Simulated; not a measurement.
# Si (graphite type): a relaxation

Wanted: a converged relaxation for Si (graphite type), and a check of what comes out. The structure is shown as the input types it.

Program: an electronic-structure code. Level of theory: Kohn-Sham DFT, with the functional, basis and potentials that each input names (as first typed). These are calculated values, not measurements.

1 further run of the same task is left out (for a known fault of the program).

### 1 The structure to begin with

Symmetry: P6_3/mmc, No. 194, hexagonal system. The conventional cell has a = 3.841 Å, b = 3.841 Å, c = 7.366 Å, α = 90.00°, β = 90.00°, γ = 120.00°. Around Si (site symmetry -6m2) lie 3 Si at 2.22 Å.

Structure file:

```cif
data_structure
_symmetry_space_group_name_H-M 'P 1'
_symmetry_Int_Tables_number 1
_cell_length_a 3.8412
_cell_length_b 3.8412
_cell_length_c 7.3659
_cell_angle_alpha 90.000
_cell_angle_beta 90.000
_cell_angle_gamma 120.000
_cell_volume 94.12
loop_
_atom_site_label
_atom_site_type_symbol
_atom_site_fract_x
_atom_site_fract_y
_atom_site_fract_z
_atom_site_occupancy
Si1 Si 0.00000 0.00000 0.25000 1
Si2 Si 0.00000 0.00000 0.75000 1
Si3 Si 0.33333 0.66667 0.25000 1
Si4 Si 0.66667 0.33333 0.75000 1
```

### 2 Running it

input.yaml reads:

```yaml
crystal:
  lattice:
    - [3.8411868096, 0.0, 0.0]
    - [-1.9205934048, 3.3265653578, 0.0]
    - [0.0, 0.0, 7.3658657404]
  atoms:
    - { symbol: Si, position: [0.0, 0.0, 0.25] }
    - { symbol: Si, position: [0.0, 0.0, 0.75] }
    - { symbol: Si, position: [0.3333333333, 0.6666666667, 0.25] }
    - { symbol: Si, position: [0.6666666667, 0.3333333333, 0.75] }
kpoints:
  mp_grid: { grid: [10, 10, 4] }
scf:
  occupations: { method: fermi_dirac, width: 0.05 }
  max_iter: 80
hamiltonian:
  xc: pbe
  pseudopotentials: { kind: paw }
  hubbard: { sites: [{ species: Si, l: f, u_eff: 30.0 }] }
output:
  forces: true
  stress: true
relax:
  f_tol: 0.005
  max_steps: 30
  cell: { stress_tol: 0.04, fix: [volume] }
```

On the command line:

```
$ dft run input.yaml --threads 1 --pin off --max-ram 3072MiB --backend cpu --events-out ev --progress --plain --runs-dir out
```

Standard output:

```text
Error: inconsistent input (hamiltonian.hubbard.sites[].l, hamiltonian.hubbard.sites[].shell): the file of Si doesn't list 4f, and it can't be added: PBE doesn't bind the shell 4f of the free atom, whose level lies at +1.08 eV. Type an atom or ion with it (hamiltonian.pseudopotentials.projection_atoms), take another file or name another shell
```

Run time: 0.09 s. Hardware: 1 thread of AMD EPYC 9R14 (Zen 4), shared host; peak memory 0.096 GiB.

### 3 Reading the log

The program refused the input before any cycle. Its message: «inconsistent input (hamiltonian.hubbard.sites[].l, hamiltonian.hubbard.sites[].shell): the file of Si doesn't list 4f, and it can't be added: PBE doesn't bind the shell 4f of the free atom, whose level lies at +1.08 eV ...»

Look at the input: hamiltonian.hubbard.sites is [{species: Si, l: f, u_eff: 30.0}]. The Hubbard term names a species or shell that the system's potentials don't have.

What to do: delete hamiltonian.hubbard.sites.

### 4 Again, with the input mended

Level of this run: DFT, PBE, PAW with the program's default frozen-core files, scalar-relativistic.

Other changes include scf.max_iter.

input.yaml: that of step 2 with these lines changed.

```diff
@@ -14,3 +14,2 @@
   occupations: { method: fermi_dirac, width: 0.05 }
-  max_iter: 80
 hamiltonian:
@@ -18,3 +17,2 @@
   pseudopotentials: { kind: paw }
-  hubbard: { sites: [{ species: Si, l: f, u_eff: 30.0 }] }
 output:
```

On the command line:

```
$ dft run input.yaml --threads 1 --pin off --max-ram 3072MiB --backend cpu --events-out ev --progress --plain --runs-dir out
```

From the output:

```text
[...]
Basis set: ecut = 420 eV, 1813 PW (Γ), exchange–correlation on 54×54×100 points (8 copies of the dense FFT grid, shifted against one another)
[...]
k-points: 42 of 400
[...]
SCF iter   1: F=—  HF=-2540.614649 eV  |F-HF|=—  |Δ(HF+E_count)|=         —  Δρ=1.99e-3  dr2=5.02e-3  ethr=1.77e-3  ⟨swp⟩=6.2  Hψ=3768  notcnv=0
preconditioner: auto → Kerker (q_TF=auto, 2.031 Å⁻¹)  [metal: Δε(μ)=0.065 eV  Ē_g=7.361 eV  σ=0.050 eV  W_gap=0.31  n_scr=10 (ndim 8)  ℏωp=15.3 eV  f_vac=0.000  D(μ)=0.95/eV (n_scr^D=2)]
SCF iter   2: F=—  HF=-2540.615112 eV  |F-HF|=—  |Δ(HF+E_count)|=   4.63e-4  Δρ=1.07e-3  dr2=1.32e-3  ethr=3.14e-5  ⟨swp⟩=1.8  Hψ=961  notcnv=0
[...]
relax step   1: F+E_penalty+E_count = -2540.61558413 eV  Δ(F+E_penalty+E_count) = +0.000e0 eV  max|allowed force component| = 2.035e-16 eV/Å  Δτ_max = 0.0000 Å  P = +4.049 GPa  Ω = 94.121 Å³  fix = [volume]  reactions: volume +4.049 GPa  (6 SCF iters, dr2 thre
Basis set: ecut = 420 eV, 1861 PW (Γ), exchange–correlation on 54×54×100 points (8 copies of the dense FFT grid, shifted against one another)
[...]
relax step   2: F+E_penalty+E_count = -2540.66698779 eV  Δ(F+E_penalty+E_count) = -5.140e-2 eV  max|allowed force component| = 4.857e-16 eV/Å  Δτ_max = 0.0000 Å  P = +1.523 GPa  Ω = 94.121 Å³  energy of the carried Pulay correction = -5.822e-5 eV  fix = [volum
Basis set: ecut = 420 eV, 1883 PW (Γ), exchange–correlation on 54×54×100 points (8 copies of the dense FFT grid, shifted against one another)
[...]
relax step   3: F+E_penalty+E_count = -2540.67655049 eV  Δ(F+E_penalty+E_count) = -9.563e-3 eV  max|allowed force component| = 1.665e-16 eV/Å  Δτ_max = 0.0000 Å  P = +0.031 GPa  Ω = 94.121 Å³  energy of the carried Pulay correction = -9.451e-5 eV  fix = [volum
[...]
relax step   4: F+E_penalty+E_count = -2540.67666777 eV  Δ(F+E_penalty+E_count) = -1.173e-4 eV  max|allowed force component| = 8.327e-17 eV/Å  Δτ_max = 0.0000 Å  P = -0.135 GPa  Ω = 94.121 Å³  energy of the carried Pulay correction = -9.860e-5 eV  fix = [volum
Basis set: ecut = 420 eV, 1883 PW (Γ), exchange–correlation on 54×54×96 points (8 copies of the dense FFT grid, shifted against one another)
[...]
SCF iter   4: F=—  HF=-2540.676966 eV  |F-HF|=—  |Δ(HF+E_count)|=  4.59e-10  Δρ=3.80e-7  dr2=1.04e-10  ethr=1.00e-12  ⟨swp⟩=6.2  Hψ=2396  notcnv=0
SCF iter   5: F=-2540.676966 eV  HF=-2540.676966 eV  |F-HF|=5.91e-12  |Δ(HF+E_count)|=  1.82e-10  Δρ=1.09e-7  dr2=4.87e-12  ethr=1.00e-12  ⟨swp⟩=4.0  Hψ=2420  notcnv=0
[...]
relax step   5: F+E_penalty+E_count = -2540.67696572 eV  Δ(F+E_penalty+E_count) = -2.980e-4 eV  max|allowed force component| = 8.327e-17 eV/Å  Δτ_max = 0.0000 Å  P = -0.131 GPa  Ω = 94.121 Å³  fix = [volume]  reactions: volume -0.131 GPa  stress off target by 
[...]
SCF converged after 5 iterations
Free energy (F): -2540.676966 eV
[...]
E sigma→0 (E₀):  -2540.672409 eV
[...]
Fermi energy:    4.961993 eV
[...]
  P = ⅓ Tr σ = -0.1307 GPa (-1.307 kbar)
--- Relaxed structure (4 steps of the walk, 4 accepted, 1 SCFs on fresh bases) ---
[...]
```

Wall time 6.3 s (1 thread of AMD EPYC 9R14 (Zen 4), shared host); peak memory 0.42 GiB.

### 5 Outcome

```
                           quantity                      value
                          first try                    refused
                              cause       U on a missing shell
                         second try                  converged
energy (zero set by the potentials)              -2540.6770 eV
                           pressure                  -0.13 GPa
                    gap on the mesh  none (metal on this mesh)
                      largest force                 0.000 eV/Å
```

The second try converges.
